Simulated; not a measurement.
An input:

```yaml
crystal:
  lattice:
    - [0.0, 2.769085725, 2.769085725]
    - [2.769085725, 0.0, 2.769085725]
    - [2.769085725, 2.769085725, 0.0]
  atoms:
    - { symbol: Ru, position: [0.125, 0.125, 0.125] }
    - { symbol: Ru, position: [0.875, 0.875, 0.875] }
hamiltonian:
  xc: blyp
  pseudopotentials:
    kind: paw
    paw:
      Ru: "pseudopotentials/Ru.paw"
basis:
  ecutwfc: 420
  fft_grid_basis: typed
kpoints:
  mp_grid: { grid: [16, 16, 16], shift: [0, 0, 0] }
magnetization:
  spin_polarized: false
scf:
  occupations: { method: fermi_dirac, width: 0.1 }
output:
  write_density: true
  write_potential: true
  elf: true
  volumetric_format: npy
```

Output

```
Engine: dft, x86_64-unknown-linux-gnu
Pseudopotentials: kind: paw
Pseudopotential: Ru, paw, valence charge 16, recommended cutoff 420 eV (normal) 
Functional definition: BLYP
  parameter beta = 0.0042
  parameter a = 0.04918
  parameter b = 0.132
  parameter c = 0.2533
  parameter d = 0.349
  exchange = b88_x(beta = beta)
  correlation = lyp_c(a = a, b = b, c = c, d = d)
Crystal: 2 atoms, lattice volume = 42.466 Å³
Basis set: ecut = 420 eV, 869 PW (Γ), exchange–correlation on 54×54×54 points (8 copies of the dense FFT grid, shifted against one another)
Bands: 20, of which v1, the nominal top of the filled ones, is band 16 counted from 1 (15 counted from 0)
Symmetry: 48 space group operations
Space group: Fd-3m (ITA 227), of the structure as read, at distance tolerance 3.5e-5 Å
k-points: 145 of 4096
Non-local potential: Ru, projectors of the file, l = 0: 3, l = 1: 2, l = 2: 2, l = 3: 1
PAW form: soft (Blöchl's): semilocal exchange-correlation on the pseudo side does not see the compensation charge
PAW frozen core: Ru, regenerated for the run's functional, and the local potential with it (the file was generated under x = pbe(κ = 0.804, μ = 0.2195149727645171), c = pbe(β = 0.06672455060314922))
PAW one-centre angular grid: Ru, 590 points (default); XC on 64 Gauss nodes
Initial density: superposition of atomic densities (neutral atoms: chi_scale 0, normalization atom), corrected by the library's trained network
Initial wavefunctions: pseudopotential atomic-orbital guess
Functional: x = b88, c = lyp
SCF iter   1: F=—  HF=-11783.482667 eV  |F-HF|=—  |Δ(HF+E_count)|=         —  Δρ=1.71e-2  dr2=1.44e-1  ethr=1.77e-3  ⟨swp⟩=5.3  Hψ=12254  notcnv=0
SCF iter   2: F=—  HF=-11783.457492 eV  |F-HF|=—  |Δ(HF+E_count)|=   2.52e-2  Δρ=7.80e-3  dr2=3.70e-2  ethr=4.51e-4  ⟨swp⟩=2.0  Hψ=4493  notcnv=0
SCF iter   3: F=—  HF=-11783.450257 eV  |F-HF|=—  |Δ(HF+E_count)|=   7.23e-3  Δρ=1.95e-3  dr2=2.28e-3  ethr=1.16e-4  ⟨swp⟩=2.0  Hψ=4464  notcnv=0
SCF iter   4: F=—  HF=-11783.450103 eV  |F-HF|=—  |Δ(HF+E_count)|=   1.54e-4  Δρ=5.38e-4  dr2=1.74e-4  ethr=7.13e-6  ⟨swp⟩=2.5  Hψ=5002  notcnv=0
SCF iter   5: F=—  HF=-11783.450155 eV  |F-HF|=—  |Δ(HF+E_count)|=   5.21e-5  Δρ=1.76e-4  dr2=1.06e-5  ethr=5.43e-7  ⟨swp⟩=2.0  Hψ=4155  notcnv=0
SCF iter   6: F=—  HF=-11783.450159 eV  |F-HF|=—  |Δ(HF+E_count)|=   4.20e-6  Δρ=3.01e-5  dr2=3.10e-7  ethr=3.30e-8  ⟨swp⟩=2.1  Hψ=4299  notcnv=0
SCF iter   7: F=-11783.450160 eV  HF=-11783.450160 eV  |F-HF|=3.92e-8  |Δ(HF+E_count)|=   9.34e-7  Δρ=5.90e-6  dr2=8.61e-9  ethr=3.13e-10  ⟨swp⟩=4.1  Hψ=8521  notcnv=0
SCF 1 converged in 7 iterations: F = -11783.450160 eV  dr2 = 8.61e-9
SCF converged after 7 iterations
Free energy (F): -11783.450160 eV
Harris-Foulkes:  -11783.450160 eV  (|F-HF|=3.92e-8)
Internal energy: -11783.384378 eV  (E = F + TS)
E sigma→0 (E₀):  -11783.417269 eV
Entropy (-TS):   -0.065782 eV (-32.891 meV/atom)
Fermi energy:    13.798662 eV
--- Per-component energies (eV) ---
  E_band       = -400.530689
  E_kinetic    = 1028.570923
  E_local      = -3964.046863  (includes V_loc(G=0)·N_el)
  E_nonlocal   = 689.928552
  E_hartree    = 1377.474580
  E_xc         = -372.062694
  E_vxc        = -465.620335  (∫ρ·V_xc dr)
  E_paw        = -6957.874286  (= ΣΔE_a)
  E_vpaw       = -444.312509  (= ΣTr[D̂ρ^β])
  E_aug_tail   = -0.000435  (compensation charges beyond the density's cutoff)
  E_ewald      = -3585.552307
  E_core_change = 0.178150  (= ΣΔE_core)
  E_smearing   = -0.065782  (= −TS)
  E_closure    = -0.000000  (closes the sum)
  Σ components = -11783.450160   (vs F -11783.450160, Δ=0.00e0)
--- Band table (eV; the first three rows and the last of 145) ---
  k-point 0: bands = ["-59.0021", "-58.5779", "-29.1881", "-29.1881", "-29.1881", "-28.4185", "-28.4185", "-28.4185", "8.6079", "10.2451", "10.2451", "10.7700", "10.7700", "10.7700", "13.3296", "13.3296", "13.3296", "15.4810", "15.4810", "26.5226"]
  k-point 1: bands = ["-58.9991", "-58.5810", "-29.1916", "-29.1916", "-29.1873", "-28.4194", "-28.4148", "-28.4148", "8.6764", "10.2045", "10.2045", "10.7684", "10.8344", "10.8344", "13.2790", "13.3185", "13.3185", "15.4793", "15.4793", "25.5985"]
  k-point 2: bands = ["-58.9903", "-58.5901", "-29.2014", "-29.2014", "-29.1851", "-28.4221", "-28.4045", "-28.4045", "8.8757", "10.1325", "10.1325", "10.7675", "10.9671", "10.9671", "13.1403", "13.2980", "13.2980", "15.4711", "15.4711", "24.1814"]
  k-point 144: bands = ["-58.7920", "-58.7920", "-29.3574", "-29.3574", "-28.8044", "-28.8044", "-28.2454", "-28.2454", "9.5880", "9.5880", "11.1650", "11.1650", "12.0504", "12.0504", "12.5271", "12.5271", "15.7495", "15.7495", "17.1467", "17.1467"]
```

Launched by

```sh
dft run input.yaml --threads 2 --pin off --max-ram 5120MiB --backend cpu --events-out ev --progress --plain --runs-dir out
```

On 2 threads of Intel(R) Xeon(R) 6975P-C (Granite Rapids) (shared host) this took about 1.6 s of wall time and 2.9 s of CPU time.
